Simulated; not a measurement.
All numbers below come from DFT PBE, scalar-relativistic, plane waves, PAW. Several structures of La₂F₃ were relaxed, and the powder pattern of one of them was computed from 10° to 70° in 2θ (λ = 1.5406 Å; lines under 1 % are left out).

Cu Kα1 powder pattern (kinematic, no thermal factors).
```csv
2θ (°),relative intensity
12.22,1
24.57,67
26.91,100
32.17,51
37.36,85
40.90,100
45.23,53
50.38,9
51.68,9
53.87,28
60.06,23
61.22,21
63.97,18
64.14,14
64.28,2
64.37,18
69.79,37
```

Task: Which structure gives it?
1.

```
La F
1.0
     6.18317    0.00000    0.00000
    -3.09159    5.35479    0.00000
     0.00000    0.00000    4.54622
La F
2 3
Direct
  0.33333 0.66667 0.00000
  0.66667 0.33333 0.00000
  0.33333 0.66667 0.50000
  0.66667 0.33333 0.50000
  0.00000 0.00000 0.50000
```

2.

```
La F
1.0
    -1.70054    1.70054    7.23960
     1.70054   -1.70054    7.23960
     1.70054    1.70054   -7.23960
La F
2 3
Direct
  0.88232 0.88232 0.00000
  0.11768 0.11768 0.00000
  0.50000 0.50000 0.00000
  0.30715 0.30715 0.00000
  0.69285 0.69285 0.00000
```

3.

```
La F
1.0
     4.85439    0.00000    0.00000
     0.00000    4.85439    0.00000
     0.00000    0.00000    4.85439
La F
2 3
Cartesian
  2.4272 2.4272 2.4272
  0.0000 0.0000 0.0000
  2.4272 0.0000 0.0000
  0.0000 2.4272 0.0000
  0.0000 0.0000 2.4272
```

Result: 2. Its strongest line, at 2θ = 26.91°, has d = λ/(2 sin θ) = 3.311 Å and is the (1 0 1) reflection of the conventional I4/mmm cell with a = 3.401 Å, c = 14.479 Å. The others have their strongest lines at 28.9° (1); 25.9° (3).

The cells needn't be stable.
